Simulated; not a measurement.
## Ni started on a Be site in zincblende BeSe, 64 atoms, charge −1

Method: DFT, PBEsol, PAW, plane waves.

Command:

```sh
dft run in.yaml --threads 8 --pin off --max-ram 118750MiB --runs-dir r --events-out ev --progress --plain --backend cuda --devices 0, --max-vram 170GiB
```

The input less its lattice and atoms (starting moments on atoms near the defect: 1 μB in all):

```yaml
crystal:
  symmetry: { detect: false }
kpoints:
  mp_grid: { grid: [1, 1, 1], shift: [0.25, 0.25, 0.25] }
hamiltonian:
  xc: pbesol
total_charge: -1
magnetization:
  spin_polarized: true
scf:
  occupations: { method: fermi_dirac, width: 0.01 }
relax:
  f_tol: 0.03
  max_steps: 80
  escape_saddle: false
  adjacent_minimum: "off"
output:
  forces: true
  eigenvalues: true
  populations: true
  charged_corrections: { epsilon: 7 }
```

Start:

```xyz
64
Lattice="10.2576 0.0000 0.0000 0.0000 10.2576 0.0000 0.0000 0.0000 10.2576" Properties=species:S:1:pos:R:3 pbc="T T T"
Be   10.2286   10.2445   10.2518
Be   10.2306   10.2453    5.1285
Be   10.2381    5.0969    0.0058
Be    0.0051    5.1282    5.1456
Be    5.1474   10.2174    0.0024
Be    5.1491   10.2052    5.1467
Be    5.1126    5.1256   10.2542
Be    2.5862    2.5728    0.0016
Be    2.5768    2.5276    5.1168
Be    2.5586    7.7001    0.0159
Be    2.5751    7.6632    5.1254
Be    7.6398    2.5693   10.2569
Be    7.6850    2.5923    5.1535
Be    7.6693    7.6681   10.2449
Be    7.6688    7.6494    5.1389
Be    2.5946   10.2335    2.5281
Be    2.6132   10.2508    7.6996
Be    2.5820    5.1480    2.5788
Be    2.5280    5.1249    7.6700
Be    7.7202    0.0118    2.5563
Be    7.6945    0.0106    7.6912
Be    7.7095    5.1456    2.5677
Be    7.7124    5.1320    7.7470
Be   10.2418    2.6026    2.5486
Be    0.0249    2.5791    7.7190
Be    0.0094    7.6979    2.5726
Be    0.0308    7.6869    7.7192
Be    5.1052    2.6012    2.5488
Be    5.0824    2.5751    7.6880
Be    5.1230    7.6586    2.5472
Be    5.1080    7.6816    7.7181
Ni    5.1139    5.1132    5.1335
Se    1.2456    1.2814    1.2766
Se    1.2779    1.2775    6.4436
Se    1.3165    6.4086    1.2642
Se    1.2739    6.4030    6.4088
Se    6.4233    1.3068    1.2842
Se    6.3940    1.2724    6.3939
Se    6.4052    6.3771    1.2791
Se    6.4171    6.4201    6.4445
Se    3.8493    3.8477    1.2886
Se    3.8382    3.8606    6.4053
Se    3.8451    8.9879    1.2718
Se    3.8347    8.9499    6.4226
Se    8.9827    3.8153    1.3181
Se    8.9786    3.8761    6.4386
Se    8.9926    8.9557    1.2763
Se    8.9825    8.9471    6.4087
Se    3.8602    1.3156    3.8261
Se    3.7999    1.2475    8.9986
Se    3.8405    6.4219    3.8635
Se    3.8574    6.4243    8.9981
Se    8.9694    1.2392    3.8711
Se    8.9533    1.2755    8.9700
Se    8.9986    6.4300    3.8415
Se    8.9646    6.4153    8.9984
Se    1.2746    3.8497    3.8645
Se    1.2864    3.8528    8.9939
Se    1.2794    8.9734    3.8697
Se    1.2681    8.9911    8.9779
Se    6.4224    3.8684    3.8366
Se    6.3949    3.8616    8.9639
Se    6.4165    8.9769    3.8428
Se    6.3870    8.9745    8.9736
```

Steps:

| step | energy less the first (eV) | largest force component (eV/Å) |
| --- | --- | --- |
| start | 0.000 | 1.148 |
| 1 | -0.485 | 0.358 |
| 2 | -0.556 | 0.112 |
| 3 | -0.559 | 0.084 |
| 4 | -0.562 | 0.019 |

A structure on the way, about -0.49 eV from the start:

```xyz
64
Lattice="10.2576 0.0000 0.0000 0.0000 10.2576 0.0000 0.0000 0.0000 10.2576" Properties=species:S:1:pos:R:3 pbc="T T T"
Be   10.2529   10.2438    0.0021
Be   10.2413   10.2560    5.1147
Be    0.0048    5.1203   10.2570
Be   10.2538    5.1211    5.1366
Be    5.1257   10.2333    0.0056
Be    5.1512   10.2439    5.1419
Be    5.1227    5.1299   10.2565
Be    2.5725    2.5604   10.2496
Be    2.5540    2.5464    5.1268
Be    2.5563    7.6743    0.0168
Be    2.5707    7.6791    5.1115
Be    7.6626    2.5406    0.0116
Be    7.6695    2.5706    5.1105
Be    7.6899    7.6792    0.0022
Be    7.6933    7.6883    5.1666
Be    2.5782   10.2538    2.5596
Be    2.5805    0.0070    7.6933
Be    2.5540    5.1407    2.5580
Be    2.5429    5.0992    7.6848
Be    7.6957    0.0116    2.5929
Be    7.6958    0.0182    7.7009
Be    7.6941    5.1080    2.5618
Be    7.7079    5.1394    7.7125
Be   10.2540    2.5879    2.5358
Be    0.0096    2.5531    7.6804
Be   10.2360    7.7004    2.5904
Be    0.0086    7.6928    7.6956
Be    5.1215    2.5545    2.5643
Be    5.0988    2.5901    7.6837
Be    5.1018    7.6678    2.5808
Be    5.1456    7.6972    7.7124
Ni    5.1386    5.1171    5.1551
Se    1.2814    1.2801    1.2807
Se    1.2746    1.2652    6.4041
Se    1.2632    6.4246    1.2926
Se    1.2867    6.4025    6.4179
Se    6.4091    1.2606    1.2828
Se    6.4047    1.2930    6.4238
Se    6.4075    6.4096    1.2953
Se    6.4658    6.4641    6.4769
Se    3.8528    3.8338    1.2875
Se    3.7895    3.8156    6.4276
Se    3.8366    8.9775    1.2919
Se    3.8483    8.9747    6.4189
Se    8.9901    3.8403    1.2706
Se    8.9643    3.8396    6.4107
Se    8.9673    8.9846    1.2964
Se    8.9889    8.9981    6.4260
Se    3.8456    1.2835    3.8601
Se    3.8453    1.2769    8.9752
Se    3.8040    6.4075    3.8273
Se    3.8502    6.4164    8.9734
Se    8.9913    1.2882    3.8478
Se    8.9764    1.2806    8.9822
Se    8.9607    6.4068    3.8530
Se    8.9846    6.4090    8.9955
Se    1.2710    3.8472    3.8456
Se    1.2661    3.8323    8.9809
Se    1.2845    8.9852    3.8481
Se    1.2843    8.9642    8.9782
Se    6.4293    3.8173    3.7945
Se    6.4197    3.8466    8.9843
Se    6.4072    8.9621    3.8577
Se    6.4169    8.9933    9.0007
```

End:

```xyz
64
Lattice="10.2576 0.0000 0.0000 0.0000 10.2576 0.0000 0.0000 0.0000 10.2576" Properties=species:S:1:pos:R:3 pbc="T T T"
Be   10.2524   10.2517    0.0015
Be    0.0003   10.2543    5.1331
Be    0.0006    5.1261    0.0070
Be   10.2505    5.1232    5.1297
Be    5.1261   10.2557    0.0065
Be    5.1228   10.2506    5.1294
Be    5.1223    5.1225    0.0001
Be    2.5620    2.5611    0.0027
Be    2.5554    2.5566    5.1482
Be    2.5645    7.6810   10.2573
Be    2.5646    7.6764    5.1083
Be    7.6810    2.5636   10.2541
Be    7.6806    2.5632    5.1020
Be    7.6841    7.6863    0.0050
Be    7.6994    7.6972    5.1521
Be    2.5642   10.2537    2.5705
Be    2.5629   10.2484    7.6887
Be    2.5602    5.1375    2.5674
Be    2.5573    5.0984    7.6940
Be    7.6819   10.2482    2.5697
Be    7.6829    0.0009    7.6901
Be    7.6859    5.0978    2.5641
Be    7.6974    5.1494    7.7036
Be   10.2528    2.5617    2.5685
Be   10.2462    2.5636    7.6880
Be   10.2502    7.6823    2.5714
Be   10.2554    7.6860    7.6922
Be    5.1413    2.5566    2.5630
Be    5.0952    2.5658    7.6865
Be    5.1009    7.6762    2.5716
Be    5.1453    7.6982    7.7052
Ni    5.1804    5.1563    5.1860
Se    1.2813    1.2799    1.2883
Se    1.2701    1.2703    6.4181
Se    1.2743    6.4104    1.2829
Se    1.2825    6.4070    6.4159
Se    6.4111    1.2700    1.2770
Se    6.4046    1.2874    6.4125
Se    6.4085    6.4064    1.2888
Se    6.4947    6.5006    6.5015
Se    3.8456    3.8432    1.2882
Se    3.7845    3.7997    6.4443
Se    3.8440    8.9787    1.2811
Se    3.8463    8.9668    6.4126
Se    8.9837    3.8425    1.2747
Se    8.9651    3.8473    6.4115
Se    8.9733    8.9725    1.2899
Se    8.9917    8.9929    6.4181
Se    3.8459    1.2820    3.8532
Se    3.8426    1.2706    8.9884
Se    3.8042    6.4259    3.8123
Se    3.8467    6.4065    8.9737
Se    8.9828    1.2698    3.8493
Se    8.9716    1.2823    8.9798
Se    8.9674    6.4052    3.8524
Se    8.9929    6.4119    9.0001
Se    1.2798    3.8436    3.8523
Se    1.2682    3.8410    8.9909
Se    1.2756    8.9800    3.8506
Se    1.2837    8.9728    8.9807
Se    6.4390    3.7973    3.7923
Se    6.4051    3.8480    8.9715
Se    6.4065    8.9657    3.8532
Se    6.4103    8.9936    8.9987
```

The run converged.

Time: 10 s of wall time on one NVIDIA GB200 with 8 processor threads, on a host shared with other runs; peak host memory 2 GiB.

Task: How much energy did the relaxation gain, and which atom moved most?

Result: 0.56 eV in 4 steps, from a start with small random displacements; atom 40 (Se) moved 0.13 Å, the median atom 0.04 Å (drift of the whole cell removed).

The moment started at 1 μB and ended at 1.0 μB; no other spin state is shown. The one k point has no symmetry partners, which can distort the end along one axis.
